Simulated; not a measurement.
# AgBiS2: the cell at several levels of theory, part 2 of 2

The system is AgBiS2, ordered on the rocksalt lattice (R-3m) with 8 atoms a cell, a generated structure that needn't be the ground state.

Plane waves.

**3. r2SCAN: cell and atoms**

Start: the result of step 2.

Input file input.yaml:

```yaml
crystal:
  lattice:
    - [2.0617084507, 1.190327929, 12.7239421037]
    - [-2.0617084507, 1.190327929, 12.7239421037]
    - [0.0, -2.380655858, 12.7239421037]
  atoms:
    - { symbol: Ag, position: [0.8612751425, 0.8612751425, 0.8612751425] }
    - { symbol: Ag, position: [0.1387248575, 0.1387248575, 0.1387248575] }
    - { symbol: Bi, position: [0.380932719, 0.380932719, 0.380932719] }
    - { symbol: Bi, position: [0.619067281, 0.619067281, 0.619067281] }
    - { symbol: S, position: [0.5, 0.5, 0.5] }
    - { symbol: S, position: [0.7520923658, 0.7520923658, 0.7520923658] }
    - { symbol: S, position: [1.0, 0.0, 0.0] }
    - { symbol: S, position: [0.2479076342, 0.2479076342, 0.2479076342] }
kpoints:
  mp_grid: { grid: [6, 6, 6] }
hamiltonian:
  xc: r2scan
scf:
  occupations: { method: fermi_dirac, width: 0.02 }
relax:
  f_tol: 0.005
  cell: {}
```

The log of the run:

```text
basis.fft_grid_basis auto: the FFT boxes are laid along the combinations [[1, 0, -1], [0, 1, -1], [0, 0, 1]] of the cell's own vectors, 4.123, 4.123 and 12.945 Å long. The dense box has 32×32×96 points. Along the cell's own vectors, as sized, it would have 96×96×96, 9.00 times as many. Of the 12 symmetry operations that the crystal satisfies within crystal.symmetry.tolerance (time reversal apart; of a slab, those that keep its plane) the dense box along the cell's own vectors carries 12, and the one as laid loses 8 of those. basis.fft_grid_basis: typed keeps the cell's own vectors: state it where this run's energies or levels are differenced outside the engine with another run's, or held beside a run that keeps those vectors.
Engine: dft, x86_64-unknown-linux-gnu
Pseudopotentials: kind: paw
Pseudopotential: Ag, paw, valence charge 19, recommended cutoff 500 eV (meta_gga), Ag.paw
Pseudopotential: Bi, paw, valence charge 15, recommended cutoff 500 eV (meta_gga), Bi.paw
Pseudopotential: S, paw, valence charge 6, recommended cutoff 500 eV (meta_gga), S.paw
Functional definition: r2SCAN
  parameter k0 = 0.174
  parameter k1 = 0.065
  parameter a1 = 4.9479
  exchange = r2scan_x(k0 = k0, k1 = k1, a1 = a1)
  correlation = r2scan_c
Crystal: 8 atoms, lattice volume = 187.356 Å³
Basis set: ecut = 500 eV, 4733 PW (Γ), FFT grids on a1−a3, a2−a3, a3, exchange–correlation on 128×128×384 points (64 copies of the dense FFT grid, shifted against one another)
Bands: 56, of which v1, the nominal top of the filled ones, is band 46 counted from 1 (45 counted from 0)
Symmetry: 12 space group operations
Space group: R-3m (ITA 166), of the structure as read, at distance tolerance 5.7e-5 Å
k-points: 32 of 216
Non-local potential: Ag, projectors of the file, l = 0: 3, l = 1: 2, l = 2: 2, l = 3: 1
Non-local potential: Bi, projectors of the file, l = 0: 2, l = 1: 2, l = 2: 2, l = 3: 2
Non-local potential: S, projectors of the file, l = 0: 2, l = 1: 2, l = 2: 2
PAW form: soft (Blöchl's): semilocal exchange-correlation on the pseudo side does not see the compensation charge
PAW frozen core: Ag, regenerated for the run's functional (the file was generated under x = pbe(κ = 0.804, μ = 0.2195149727645171), c = pbe(β = 0.06672455060314922))
PAW frozen core: Bi, regenerated for the run's functional (the file was generated under x = pbe(κ = 0.804, μ = 0.2195149727645171), c = pbe(β = 0.06672455060314922))
PAW frozen core: S, regenerated for the run's functional (the file was generated under x = pbe(κ = 0.804, μ = 0.2195149727645171), c = pbe(β = 0.06672455060314922))
PAW one-centre angular grid: Ag, 590 points (default); XC on 160 Gauss nodes
PAW one-centre angular grid: Bi, 590 points (default); XC on 160 Gauss nodes
PAW one-centre angular grid: S, 302 points (default); XC on 160 Gauss nodes
Initial density: superposition of atomic densities (neutral atoms: chi_scale 0, normalization atom), corrected by the library's trained network
Initial wavefunctions: pseudopotential atomic-orbital guess
Functional: x = r2scan, c = r2scan; τ floored in thin density (d = 2e-4 eV/Å³)
SCF iter   1: F=—  HF=-43655.066072 eV  |F-HF|=—  |Δ(HF+E_count)|=         —  Δρ=9.39e-3  dr2=7.02e-1  dr2_τ=2.28e-2  ethr=1.77e-3  ⟨swp⟩=7.8  Hψ=7356  notcnv=0  defer=4
preconditioner: auto → Kerker (q_TF=auto, 2.423 Å⁻¹)  [metal: Δε(μ)=0.019 eV  Ē_g=8.778 eV  σ=0.020 eV  W_gap=0.24  n_scr=50 (ndim 8)  ℏωp=20.3 eV  f_vac=0.003  D(μ)=1.24/eV (n_scr^D=4)]
SCF iter   2: F=—  HF=-43655.041638 eV  |F-HF|=—  |Δ(HF+E_count)|=   2.44e-2  Δρ=4.69e-3  dr2=3.48e-1  dr2_τ=2.23e-3  ethr=7.63e-4  ⟨swp⟩=2.1  Hψ=2202  notcnv=0  defer=30
SCF iter   3: F=—  HF=-43655.015724 eV  |F-HF|=—  |Δ(HF+E_count)|=   2.59e-2  Δρ=1.44e-3  dr2=7.99e-2  dr2_τ=7.77e-4  ethr=3.78e-4  ⟨swp⟩=2.2  Hψ=1872  notcnv=0  defer=32
SCF iter   4: F=—  HF=-43655.010506 eV  |F-HF|=—  |Δ(HF+E_count)|=   5.22e-3  Δρ=1.26e-3  dr2=8.03e-3  dr2_τ=1.06e-4  ethr=8.68e-5  ⟨swp⟩=2.7  Hψ=2008  notcnv=0  defer=32
SCF iter   5: F=—  HF=-43655.009393 eV  |F-HF|=—  |Δ(HF+E_count)|=   1.11e-3  Δρ=6.74e-4  dr2=8.26e-3  dr2_τ=4.91e-5  ethr=8.72e-6  ⟨swp⟩=2.0  Hψ=2880  notcnv=0  defer=85
SCF iter   6: F=—  HF=-43655.009724 eV  |F-HF|=—  |Δ(HF+E_count)|=   3.30e-4  Δρ=5.64e-4  dr2=4.89e-3  dr2_τ=4.13e-5  ethr=8.72e-6  ⟨swp⟩=1.7  Hψ=1754  notcnv=0  defer=85
SCF iter   7: F=—  HF=-43655.009833 eV  |F-HF|=—  |Δ(HF+E_count)|=   1.10e-4  Δρ=2.21e-4  dr2=6.57e-4  dr2_τ=2.06e-6  ethr=5.31e-6  ⟨swp⟩=1.0  Hψ=1664  notcnv=0  defer=85
SCF iter   8: F=—  HF=-43655.008980 eV  |F-HF|=—  |Δ(HF+E_count)|=   8.53e-4  Δρ=6.88e-5  dr2=5.28e-5  dr2_τ=1.23e-7  ethr=7.14e-7  ⟨swp⟩=1.0  Hψ=1664  notcnv=0  defer=85
SCF iter   9: F=—  HF=-43655.009868 eV  |F-HF|=—  |Δ(HF+E_count)|=   8.88e-4  Δρ=2.10e-5  dr2=5.66e-6  dr2_τ=7.36e-8  ethr=5.74e-8  ⟨swp⟩=1.0  Hψ=1792  notcnv=0  defer=128
SCF iter  10: F=—  HF=-43655.009868 eV  |F-HF|=—  |Δ(HF+E_count)|=   2.16e-7  Δρ=4.71e-6  dr2=2.16e-7  dr2_τ=4.06e-9  ethr=6.16e-9  ⟨swp⟩=1.1  Hψ=1668  notcnv=0  defer=128
SCF iter  11: F=-43655.009868 eV  HF=-43655.009868 eV  |F-HF|=6.99e-8  |Δ(HF+E_count)|=   8.47e-9  Δρ=3.64e-6  dr2=8.00e-8  dr2_τ=1.64e-9  ethr=1.09e-10  ⟨swp⟩=4.2  Hψ=5873  notcnv=0
SCF 1 converged in 11 iterations: F = -43655.009868 eV  dr2 = 8.00e-8
relax step   1: F+E_penalty+E_count = -43655.00986797 eV  Δ(F+E_penalty+E_count) = +0.000e0 eV  max|allowed force component| = 1.357e-1 eV/Å  Δτ_max = 0.0000 Å  P = -1.220 GPa  Ω = 187.356 Å³  (11 SCF iters, dr2 threshold 1.00e-7 eV, accepted)
Crystal: 8 atoms, lattice volume = 181.543 Å³
Basis set: ecut = 500 eV, 4647 PW (Γ), FFT grids on a1−a3, a2−a3, a3, exchange–correlation on 128×128×384 points (64 copies of the dense FFT grid, shifted against one another)
Initial density: handed on by an earlier stage of this run
Initial wavefunctions: those handed on with the density
iter 1 solved again at ethr=1.37e-5 eV; its pass at ethr=3.10e-3 eV (dr2=1.26e-2 eV) is discarded
SCF iter   1: F=—  HF=-43654.822044 eV  |F-HF|=—  |Δ(HF+E_count)|=         —  Δρ=2.15e-3  dr2=1.27e-2  dr2_τ=1.64e-1  ethr=1.37e-5  ⟨swp⟩=3.0  Hψ=9094  notcnv=0
preconditioner: auto → Kerker (q_TF=auto, 2.436 Å⁻¹)  [metal: Δε(μ)=0.009 eV  Ē_g=8.784 eV  σ=0.020 eV  W_gap=0.11  n_scr=44 (ndim 8)  ℏωp=20.6 eV  f_vac=0.000  D(μ)=2.86/eV (n_scr^D=6)]
SCF iter   2: F=—  HF=-43655.013059 eV  |F-HF|=—  |Δ(HF+E_count)|=   1.91e-1  Δρ=1.61e-3  dr2=2.33e-2  dr2_τ=1.37e-4  ethr=1.37e-5  ⟨swp⟩=3.3  Hψ=3900  notcnv=0
SCF iter   3: F=—  HF=-43655.012249 eV  |F-HF|=—  |Δ(HF+E_count)|=   8.10e-4  Δρ=8.86e-4  dr2=8.06e-3  dr2_τ=4.44e-5  ethr=1.37e-5  ⟨swp⟩=1.0  Hψ=1792  notcnv=0
SCF iter   4: F=—  HF=-43655.012288 eV  |F-HF|=—  |Δ(HF+E_count)|=   3.89e-5  Δρ=3.70e-4  dr2=3.86e-4  dr2_τ=1.35e-5  ethr=8.76e-6  ⟨swp⟩=2.0  Hψ=1862  notcnv=0
SCF iter   5: F=—  HF=-43655.012000 eV  |F-HF|=—  |Δ(HF+E_count)|=   2.88e-4  Δρ=1.72e-4  dr2=1.03e-4  dr2_τ=3.50e-6  ethr=4.20e-7  ⟨swp⟩=2.0  Hψ=2590  notcnv=0
SCF iter   6: F=—  HF=-43655.011992 eV  |F-HF|=—  |Δ(HF+E_count)|=   7.43e-6  Δρ=7.88e-5  dr2=1.84e-5  dr2_τ=4.04e-7  ethr=1.12e-7  ⟨swp⟩=2.7  Hψ=3202  notcnv=0
SCF iter   7: F=-43655.011993 eV  HF=-43655.011993 eV  |F-HF|=9.66e-8  |Δ(HF+E_count)|=   8.34e-7  Δρ=1.45e-5  dr2=4.57e-7  dr2_τ=3.44e-8  ethr=8.70e-10  ⟨swp⟩=3.3  Hψ=7321  notcnv=0
SCF 2 converged in 7 iterations: F = -43655.011993 eV  dr2 = 4.57e-7
relax step   2: F+E_penalty+E_count = -43655.01199328 eV  Δ(F+E_penalty+E_count) = -2.125e-3 eV  max|allowed force component| = 2.742e-1 eV/Å  Δτ_max = 0.0355 Å  P = +1.037 GPa  Ω = 181.543 Å³  energy of the carried Pulay correction = +1.280e-3 eV  (7 SCF iters, dr2 threshold 8.00e-7 eV, accepted)
Crystal: 8 atoms, lattice volume = 183.407 Å³
Basis set: ecut = 500 eV, 4701 PW (Γ), FFT grids on a1−a3, a2−a3, a3, exchange–correlation on 128×128×384 points (64 copies of the dense FFT grid, shifted against one another)
iter 1 solved again at ethr=7.10e-6 eV; its pass at ethr=3.10e-3 eV (dr2=6.53e-3 eV) is discarded
SCF iter   1: F=—  HF=-43655.001310 eV  |F-HF|=—  |Δ(HF+E_count)|=         —  Δρ=1.01e-3  dr2=6.67e-3  dr2_τ=2.62e-2  ethr=7.10e-6  ⟨swp⟩=2.8  Hψ=8614  notcnv=0
preconditioner: auto → Kerker (q_TF=auto, 2.432 Å⁻¹)  [metal: Δε(μ)=0.041 eV  Ē_g=8.691 eV  σ=0.020 eV  W_gap=0.42  n_scr=50 (ndim 8)  ℏωp=20.5 eV  f_vac=0.002  D(μ)=3.90/eV (n_scr^D=30)]
SCF iter   2: F=—  HF=-43655.026517 eV  |F-HF|=—  |Δ(HF+E_count)|=   2.52e-2  Δρ=7.43e-4  dr2=6.88e-3  dr2_τ=1.41e-5  ethr=7.10e-6  ⟨swp⟩=3.0  Hψ=3169  notcnv=0
SCF iter   3: F=—  HF=-43655.026492 eV  |F-HF|=—  |Δ(HF+E_count)|=   2.47e-5  Δρ=4.08e-4  dr2=6.12e-4  dr2_τ=3.59e-5  ethr=7.10e-6  ⟨swp⟩=1.0  Hψ=1792  notcnv=0
SCF iter   4: F=—  HF=-43655.026545 eV  |F-HF|=—  |Δ(HF+E_count)|=   5.32e-5  Δρ=2.04e-4  dr2=4.77e-4  dr2_τ=6.97e-6  ethr=6.65e-7  ⟨swp⟩=2.3  Hψ=2700  notcnv=0
SCF iter   5: F=—  HF=-43655.026519 eV  |F-HF|=—  |Δ(HF+E_count)|=   2.60e-5  Δρ=8.68e-5  dr2=2.61e-5  dr2_τ=8.79e-7  ethr=5.18e-7  ⟨swp⟩=1.0  Hψ=1792  notcnv=0
SCF iter   6: F=—  HF=-43655.026518 eV  |F-HF|=—  |Δ(HF+E_count)|=   6.86e-7  Δρ=3.45e-5  dr2=4.22e-6  dr2_τ=1.31e-7  ethr=2.83e-8  ⟨swp⟩=2.1  Hψ=2600  notcnv=0
SCF iter   7: F=—  HF=-43655.026519 eV  |F-HF|=—  |Δ(HF+E_count)|=   1.45e-7  Δρ=1.40e-5  dr2=1.00e-6  dr2_τ=2.04e-8  ethr=4.59e-9  ⟨swp⟩=2.0  Hψ=2531  notcnv=0
SCF iter   8: F=-43655.026518 eV  HF=-43655.026519 eV  |F-HF|=3.51e-7  |Δ(HF+E_count)|=   9.69e-9  Δρ=5.12e-6  dr2=3.89e-7  dr2_τ=3.83e-9  ethr=8.70e-10  ⟨swp⟩=4.0  Hψ=5202  notcnv=0
SCF 3 converged in 8 iterations: F = -43655.026518 eV  dr2 = 3.89e-7
relax step   3: F+E_penalty+E_count = -43655.02651821 eV  Δ(F+E_penalty+E_count) = -1.452e-2 eV  max|allowed force component| = 2.233e-2 eV/Å  Δτ_max = 0.0229 Å  P = -0.025 GPa  Ω = 183.407 Å³  energy of the carried Pulay correction = +8.649e-4 eV  (8 SCF iters, dr2 threshold 8.00e-7 eV, accepted)
[... 11 lines left out ...]
relax step   4: F+E_penalty+E_count = -43655.02682620 eV  Δ(F+E_penalty+E_count) = -3.080e-4 eV  max|allowed force component| = 1.352e-2 eV/Å  Δτ_max = 0.0054 Å  P = -0.011 GPa  Ω = 183.195 Å³  energy of the carried Pulay correction = +9.118e-4 eV  (7 SCF iters, dr2 threshold 3.12e-8 eV, accepted)
[... 13 lines left out ...]
relax step   5: F+E_penalty+E_count = -43655.02706667 eV  Δ(F+E_penalty+E_count) = -2.405e-4 eV  max|allowed force component| = 1.307e-3 eV/Å  Δτ_max = 0.0091 Å  P = +0.006 GPa  Ω = 182.853 Å³  energy of the carried Pulay correction = +9.877e-4 eV  (8 SCF iters, dr2 threshold 1.14e-8 eV, accepted)
Basis set: ecut = 500 eV, 4671 PW (Γ), FFT grids on a1−a3, a2−a3, a3, exchange–correlation on 120×120×384 points (64 copies of the dense FFT grid, shifted against one another)
Initial wavefunctions: pseudopotential atomic-orbital guess (no wavefunctions were taken with the density)
iter 1 solved again at ethr=1.28e-7 eV; its pass at ethr=3.10e-3 eV (dr2=1.18e-4 eV) is discarded
SCF iter   1: F=—  HF=-43655.025453 eV  |F-HF|=—  |Δ(HF+E_count)|=         —  Δρ=3.62e-5  dr2=3.20e-7  dr2_τ=2.54e-6  ethr=1.28e-7  ⟨swp⟩=3.8  Hψ=12765  notcnv=0
preconditioner: auto → Kerker (q_TF=auto, 2.433 Å⁻¹)  [metal: Δε(μ)=0.020 eV  Ē_g=8.703 eV  σ=0.020 eV  W_gap=0.25  n_scr=50 (ndim 8)  ℏωp=20.5 eV  f_vac=0.001  D(μ)=3.20/eV (n_scr^D=12)]
SCF iter   2: F=—  HF=-43655.026151 eV  |F-HF|=—  |Δ(HF+E_count)|=   6.98e-4  Δρ=1.83e-5  dr2=8.70e-8  dr2_τ=8.47e-8  ethr=3.48e-10  ⟨swp⟩=3.2  Hψ=3953  notcnv=0
SCF iter   3: F=—  HF=-43655.026152 eV  |F-HF|=—  |Δ(HF+E_count)|=   2.13e-7  Δρ=2.90e-6  dr2=6.62e-9  dr2_τ=2.71e-9  ethr=9.46e-11  ⟨swp⟩=2.0  Hψ=2687  notcnv=0
SCF iter   4: F=—  HF=-43655.026152 eV  |F-HF|=—  |Δ(HF+E_count)|=   2.91e-9  Δρ=5.89e-7  dr2=3.72e-10  dr2_τ=1.12e-10  ethr=7.19e-12  ⟨swp⟩=2.0  Hψ=3163  notcnv=0
SCF iter   5: F=—  HF=-43655.026152 eV  |F-HF|=—  |Δ(HF+E_count)|=  3.20e-10  Δρ=1.37e-7  dr2=1.37e-10  dr2_τ=3.28e-12  ethr=1.00e-12  ⟨swp⟩=5.3  Hψ=7060  notcnv=0
SCF iter   6: F=—  HF=-43655.026152 eV  |F-HF|=—  |Δ(HF+E_count)|=  8.73e-11  Δρ=1.14e-7  dr2=1.31e-10  dr2_τ=1.79e-12  ethr=1.00e-12  ⟨swp⟩=4.0  Hψ=5701  notcnv=0
SCF iter   7: F=-43655.026152 eV  HF=-43655.026152 eV  |F-HF|=1.46e-11  |Δ(HF+E_count)|=  1.46e-11  Δρ=1.76e-8  dr2=4.47e-12  dr2_τ=1.26e-13  ethr=1.00e-12  ⟨swp⟩=2.2  Hψ=5188  notcnv=0
SCF 6 converged in 7 iterations: F = -43655.026152 eV  dr2 = 4.47e-12
relax step   6: F+E_penalty+E_count = -43655.02615162 eV  Δ(F+E_penalty+E_count) = +9.151e-4 eV  max|allowed force component| = 1.308e-3 eV/Å  Δτ_max = 0.0000 Å  P = +0.002 GPa  Ω = 182.853 Å³  stress off target by 9.50e-3 GPa  SCF on the basis re-selected at this cell (its energy is not comparable with the rows above)  (7 SCF iters)
basis re-selected at this cell: Δ(F+E_penalty+E_count) = +9.151e-4 eV, ΔP = -0.004 GPa vs the last step (what re-selecting the basis moved, of the pressure what is left beyond the Pulay correction that the steps carried, after the strain that the cell walked since its last selection, with what the two solves' SCF thresholds leave and, on support functions, any second-order correction that the steps lacked; it is no measure of the basis error at this ecutwfc). The dense FFT grid was sized anew with the basis: this SCF ran on 30×30×96 points, the steps before it on 32×32×96, so part of this shift can come from that change (see relax.cell in the input reference). This SCF's stress stands 9.50e-3 GPa from its target on what of the cell is left free (relax.cell.stress_tol is 5.00e-2 GPa) and its largest allowed force component is 1.31e-3 eV/Å (relax.f_tol is 5.00e-3 eV/Å): within both
SCF converged after 7 iterations
Free energy (F): -43655.026152 eV
Harris-Foulkes:  -43655.026152 eV  (|F-HF|=1.46e-11)
Internal energy: -43655.021983 eV  (E = F + TS)
E sigma→0 (E₀):  -43655.024067 eV
Entropy (-TS):   -0.004168 eV (-0.521 meV/atom)
Fermi energy:    10.133280 eV
--- Per-component energies (eV) ---
  E_band       = -942.506566
  E_kinetic    = 2078.894104
  E_local      = -11326.557991  (includes V_loc(G=0)·N_el)
  E_nonlocal   = 1408.759078
  E_hartree    = 4751.713219
  E_xc         = -1003.337873
  E_vxc        = -1212.635408  (∫ρ·V_xc dr)
  E_paw        = -31662.538261  (= ΣΔE_a)
  E_vpaw       = -1470.895500  (= ΣTr[D̂ρ^β])
  E_aug_tail   = -0.000434  (compensation charges beyond the density's cutoff)
  E_vtau       = 76.503033  (kinetic-family band-sum trace: ∫τ·v_τ [+ j·A + Jᵃ·Aᵃ] dr)
  E_ewald      = -7902.247230
  E_core_change = 0.293406  (= ΣΔE_core)
  E_smearing   = -0.004168  (= −TS)
  E_closure    = 0.000000  (closes the sum)
  Σ components = -43655.026152   (vs F -43655.026152, Δ=0.00e0)
--- Forces (eV/Å), atoms counted from 1 ---
  atom   1  Ag     0.00000000    -0.00000000     0.00130760
  atom   2  Ag    -0.00000000     0.00000000    -0.00130760
  atom   3  Bi     0.00000000     0.00000000     0.00064409
  atom   4  Bi     0.00000000    -0.00000000    -0.00064409
  atom   5  S      0.00000000     0.00000000     0.00000000
  atom   6  S      0.00000000    -0.00000000    -0.00082730
  atom   7  S     -0.00000000    -0.00000000     0.00000000
  atom   8  S      0.00000000     0.00000000     0.00082730
  max |Σ_I F_I| component: 5.05e-29 eV/Å
--- Stress (GPa, compression-positive) ---
       -0.002275       0.000000       0.000000
        0.000000      -0.002275      -0.000000
        0.000000      -0.000000       0.009503
  P = ⅓ Tr σ = 0.0017 GPa (0.017 kbar)
--- Band table (eV; the first three rows and the last of 32) ---
  k-point 0: bands = ["-83.5077", "-83.5059", "-46.1845", "-46.1683", "-46.1556", "-46.1556", "-46.1475", "-46.1475", "-14.9480", "-14.9480", "-14.9453", "-14.9453", "-14.9411", "-14.9381", "-14.9264", "-14.9264", "-14.9213", "-14.9213", "-5.9712", "-5.3825", "-4.1077", "-3.1612", "-0.7615", "0.6166", "4.6365", "4.6365", "4.7558", "5.9152", "5.9152", "6.0686", "6.0686", "6.5412", "6.5412", "6.6189", "6.6356", "6.8008", "6.8008", "7.0304", "7.0877", "7.0877", "7.1289", "7.1289", "7.2207", "9.0096", "9.3692", "10.3940", "10.3940", "10.7379", "10.7379", "11.3412", "11.9826", "11.9826", "12.3255", "15.0667", "15.9208", "16.0421"]
  k-point 1: bands = ["-83.5076", "-83.5060", "-46.1838", "-46.1701", "-46.1561", "-46.1548", "-46.1477", "-46.1472", "-14.9531", "-14.9494", "-14.9406", "-14.9379", "-14.9366", "-14.9338", "-14.9300", "-14.9277", "-14.9249", "-14.9212", "-5.7061", "-5.1405", "-3.9736", "-3.0852", "-0.8717", "0.1189", "4.5890", "4.7159", "4.7557", "5.3014", "5.6226", "5.7761", "5.8846", "5.9527", "6.0451", "6.3526", "6.4121", "6.5352", "6.6355", "6.7505", "6.8516", "6.9325", "7.3146", "7.7702", "7.9932", "8.7106", "9.3882", "10.0744", "10.3049", "11.0541", "11.2091", "11.2439", "12.2536", "12.3725", "13.5045", "14.7987", "14.9250", "15.4568"]
  k-point 2: bands = ["-83.5073", "-83.5063", "-46.1821", "-46.1736", "-46.1568", "-46.1535", "-46.1483", "-46.1467", "-14.9659", "-14.9594", "-14.9410", "-14.9337", "-14.9335", "-14.9282", "-14.9239", "-14.9204", "-14.9193", "-14.9179", "-4.9648", "-4.5094", "-3.7474", "-2.9302", "-1.4359", "-0.9092", "3.7730", "4.4478", "4.7114", "4.8386", "5.3046", "5.5884", "5.6250", "5.6399", "5.8303", "6.0635", "6.2735", "6.4267", "6.6322", "6.6856", "6.7035", "6.8650", "7.0884", "7.3186", "7.8962", "8.2821", "8.8806", "9.5651", "10.4097", "11.5648", "11.6870", "11.8807", "12.9697", "13.1099", "13.6435", "13.8795", "15.4384", "15.6430"]
  k-point 31: bands = ["-83.5077", "-83.5059", "-46.1845", "-46.1683", "-46.1556", "-46.1556", "-46.1475", "-46.1475", "-14.9480", "-14.9480", "-14.9453", "-14.9453", "-14.9411", "-14.9381", "-14.9264", "-14.9264", "-14.9213", "-14.9213", "-5.9665", "-5.3971", "-4.0676", "-3.2075", "-0.7153", "0.5773", "4.6364", "4.6364", "4.8030", "5.9150", "5.9150", "6.0564", "6.0564", "6.4862", "6.6226", "6.6882", "6.6882", "6.7102", "6.7102", "6.8997", "6.8997", "6.9747", "7.2783", "7.2783", "7.4467", "8.7450", "9.6860", "10.2820", "10.2820", "10.9197", "10.9197", "11.1495", "11.8818", "11.8818", "12.3255", "15.5537", "15.7360", "15.9042"]
--- Relaxed structure (5 steps of the walk, 5 accepted, 1 SCFs on fresh bases) ---
  F+E_penalty+E_count = -43655.02615162 eV   max|allowed force component| = 1.308e-3 eV/Å   (the final SCF, on the basis selected at the relaxed cell)
  cell:  # Å, volume = 182.8532 Å³
    - [2.048823235171396, 1.1828886463481671, 12.574855157849905]
    - [-2.048823235171396, 1.1828886463481671, 12.574855157849905]
    - [-1.9184148307883113e-33, -2.3657772926963303, 12.574855157849905]
  atoms:
    - { symbol: Ag, position: [0.8617735495047414, 0.8617735495047414, 0.8617735495047413] }
    - { symbol: Ag, position: [0.13822645049525845, 0.13822645049525845, 0.13822645049525842] }
    - { symbol: Bi, position: [0.38161616821033395, 0.38161616821033395, 0.38161616821033395] }
    - { symbol: Bi, position: [0.6183838317896658, 0.6183838317896658, 0.6183838317896658] }
    - { symbol: S, position: [0.5, 0.5, 0.5] }
    - { symbol: S, position: [0.7530379627809728, 0.7530379627809728, 0.7530379627809727] }
    - { symbol: S, position: [0.9999999999999999, 5.551115123125783e-17, -5.551115123125783e-17] }
    - { symbol: S, position: [0.24696203721902713, 0.24696203721902713, 0.2469620372190271] }
```

Wall time 32 s (1 × GPU with 2 threads of an x86-64 CPU, shared host); peak host memory 1.3 GiB.

Ionic steps:

```csv
step,energy change (meV/atom),largest force (eV/Å),pressure (GPa),volume (Å³/atom)
1,0.0,0.1357,-1.22,23.419
2,-0.3,0.2742,1.04,22.693
3,-2.1,0.0223,-0.02,22.926
4,-2.1,0.0135,-0.01,22.899
5,-2.1,0.0013,0.01,22.857
6,-2.0,0.0013,0.00,22.857
```

Step 6 solves the same cell on a plane-wave basis chosen anew, so the energy can jump there without a move.

The table lists every geometry solved, with passes on a fresh basis, whose energies don't compare exactly with the rows above.

|  | before | after | change |
| --- | --- | --- | --- |
| a (Å) | 4.123 | 4.098 | -0.62 % |
| c (Å) | 38.172 | 37.725 | -1.17 % |
| volume (Å³/atom) | 23.419 | 22.857 | -2.40 % |
| shortest distance (Å) | 2.609 | 2.598 | -0.42 % |
| space group | R-3m | R-3m | same |

**4. Results**

This closing draws on all 2 parts.

```
 level  a (Å)   c (Å)  volume (Å³/atom)  space group  SCF geometries
   PBE  4.123  38.172            23.419         R-3m              13
r2SCAN  4.098  37.725            22.857         R-3m               6
```

In words: From the start to the first minimum the volume moved by +28.3 %. The volume runs from r2SCAN (least) to PBE (most), a spread of 2.5 %, or 0.8 % in length if all axes shared it alike. The meshes differ: PBE 8×8×8, r2SCAN 6×6×6.
